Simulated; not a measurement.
# SrTl (CsCl type): other levels of theory at one geometry

An exercise on one series of results from a longer session: the logs are not shown, and one member is left open.

Method: DFT at several levels, plane waves, PAW.

3 further runs of the same task are left out: 3 that didn't finish.

## The starting structure

The structure is cubic, space group Pm-3m (No. 221). Conventional cell: a = 4.111 Å, b = 4.111 Å, c = 4.111 Å, α = 90.00°, β = 90.00°, γ = 90.00°. Sr (site symmetry m-3m) has 8 Tl at 3.56 Å as nearest neighbours. Tl (site symmetry m-3m) is surrounded by 8 Sr at 3.56 Å.

Coordinates:

```
CELL_PARAMETERS angstrom
4.11104 0.00000 0.00000
0.00000 4.11104 0.00000
0.00000 0.00000 4.11104
ATOMIC_POSITIONS crystal
Sr 0.00000 0.00000 0.00000
Tl 0.50000 0.50000 0.50000
```

An earlier run at PBE left this cell at 34.740 Å³/atom and -0.02 GPa (8×8×8 mesh), no gap.

Levels to run: PBE+SOC; r²SCAN; PBEsol; LDA. Hardware: 2 threads of Arm Neoverse V1, shared host.

The first run:

input.yaml

```yaml
crystal:
  lattice:
    - [4.1110408846, 0.0, 0.0]
    - [0.0, 4.1110408846, 0.0]
    - [0.0, 0.0, 4.1110408846]
  atoms:
    - { symbol: Sr, position: [0.0, 0.0, 0.0] }
    - { symbol: Tl, position: [0.5, 0.5, 0.5] }
basis:
  ecutwfc: 420
  ecutrho_ratio: 4
kpoints:
  mp_grid: { grid: [8, 8, 8] }
hamiltonian:
  xc: pbe
scf:
  occupations: { method: gaussian, width: 0.05 }
output:
  forces: true
  stress: true
  eigenvalues: true
  populations: true
  dos: { projected: true, de: 0.02 }
  write_density: true
  write_potential: true
  elf: true
  volumetric_format: npy
magnetization:
  noncollinear: true
  spin_orbit: true
```

Run with:

```sh
> dft run input.yaml --threads 2 --pin off --max-ram 2662MiB --backend cpu --events-out ev --progress --plain --runs-dir out
```

Among the steps run: PBE+SOC; r²SCAN; PBEsol; LDA.

One of the session's tables, all rows but one given; the rest of the session is left out.

| level | pressure (GPa) |
| --- | --- |
| PBE | 0.0 |
| LDA | ? |
| PBEsol | -1.8 |
| PBE+SOC | -0.4 |
| r²SCAN | -1.0 |

Q: Estimate the row for LDA from the others.

As computed: pressure (GPa): -3.2. In the column «pressure (GPa)» it is the lowest.

The pressure runs from -3.2 GPa (LDA) to 0.0 GPa (PBE); a negative pressure means that level wants a smaller cell, a positive one a larger cell. Total energies of different levels have different zeros and can't be compared.

Wall times with 2 atoms in the input: LDA single point, 1.7 s; PBEsol single point, 1.8 s; r2SCAN single point, 4.5 s; PBE single point, 10 s; PBE single point with spin-orbit coupling, 12 s. They ran on 2 threads of Arm Neoverse V1. This isn't a like-for-like benchmark. The machines were shared, and the program was a development build.
